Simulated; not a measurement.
## Calculated quadrupolar parameters for TaNO at a changed volume

The cell is a structure deposited in the COD, relaxed with PBE at fixed cell and then changed (volume scaled by 1.02, ions relaxed).

Space group P2_1/c (No. 14); a = 5.0230, b = 5.0834, c = 5.2344 Å, β = 99.80°.

```csv
site,Wyckoff,site symmetry,x,y,z
Ta,4e,1,0.2935,0.0460,0.2161
N,4e,1,0.4450,0.7559,0.4785
O,4e,1,0.0622,0.3258,0.3473
```

One atom of each set is listed.

Level of theory: DFT, PBE, plane waves and PAW, scalar-relativistic, 420 eV cutoff, Γ-centred 6×6×6 k-points, Fermi–Dirac smearing 0.02 eV.

V_zz is the principal component of the electric field gradient with the largest magnitude, η = (V_xx − V_yy)/V_zz and C_Q = eQV_zz/h.

¹⁸¹Ta: I = 7/2, Q = 3170 mb; 14N: I = 1, Q = 20.44 mb; ¹⁷O: I = 5/2, Q = -25.58 mb. Quadrupole moments are those of Pyykkö's year-2017 table.

**Question.** Which values are expected at the nuclei?

**Answer.** 

| site | atoms | first shell | V_zz (10²¹ V/m²) | η | C_Q (MHz) |
| --- | --- | --- | --- | --- | --- |
| Ta | 4 | 3 O at 2.03–2.18 Å, 4 N at 2.07–2.19 Å | -12.82 | 0.89 | -983 |
| N | 4 | 4 Ta at 2.07–2.19 Å | 1.17 | 0.38 | 0.576 |
| O | 4 | 3 Ta at 2.03–2.18 Å | -3.07 | 0.89 | 1.90 |

Without spin–orbit coupling the gradients at and beside Ta can be off by some per cent, at some sites by more. With these PAW files V_zz is typically within 2 to 3 % of all-electron values, but misses above 10 % occur on Ta.

The run behind this (12 atoms in its input) took 38 s on 4 threads of Intel Xeon Platinum 8259CL (Skylake/Cascade Lake), with a peak memory of 0.94 GiB. Launch command: `dft run input.yaml --threads 4 --pin off --max-ram 8192MiB --backend cpu --events-out ev --progress --plain --runs-dir out`. The host was shared, and the program was a development build.
